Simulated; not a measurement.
## Band structure of LaBi

```
CELL_PARAMETERS angstrom
0.00000 3.70368 3.70368
3.70368 0.00000 3.70368
3.70368 3.70368 0.00000
ATOMIC_POSITIONS crystal
La 0.00000 0.00000 0.00000
Bi 0.25000 0.25000 0.25000
```

Atom numbers follow the list: La1, Bi2.

Conventional cell: a = 7.407 Å, b = 7.407 Å, c = 7.407 Å, α = 90.00°, β = 90.00°, γ = 90.00°. Around La (atom 1) lie 4 Bi at 3.21 Å. Bi (atom 2) is surrounded by 4 La at 3.21 Å.

The structure comes from a relaxation in the same program, started in the zincblende type, and has space group F-43m. Whether it is a known phase or the ground state wasn't checked.

No spin–orbit coupling, which matters for the heavy atoms here.

Computed with DFT, PBE, all-electron LAPW, scalar-relativistic.

The runs use a Γ-centred 10×10×10 k mesh, Fermi–Dirac smearing of 0.05 eV, basis error target 1 meV/atom, no spin polarisation.

Points in fractions of the reciprocal vectors of this cell: Γ (0, 0, 0), X (-0.5, -0.5, 0), U (-0.375, -0.375, 0.25), K (-0.375, 0, 0.375), L (0, 0, 0.5), W (-0.5, -0.25, 0.25). The path joins them by straight lines in the order Γ–X–U–K–Γ–L–W–X; legs that retrace an earlier one aren't tabulated. Energies are in eV from the top of the valence band.

(1) Is there a gap, and where are the band edges?

(2) List the levels between -5 and 1.5 eV at the symmetry points.

Results:

(1) 1.24 eV, direct at W (-0.5, -0.25, 0.25).

(2) 
Γ: -0.88 (×3), 1.26
X: -1.68, -0.02 (×2), 1.29
U: -1.34, -0.46, -0.20, 1.30
K: -1.34, -0.46, -0.20, 1.30
L: -1.26, -0.58 (×2)
W: -1.01, -0.96, 0.00, 1.24

Cost: the run behind this (2 atoms in its input) took 30 s on one thread (processor not recorded). The program was a development build.
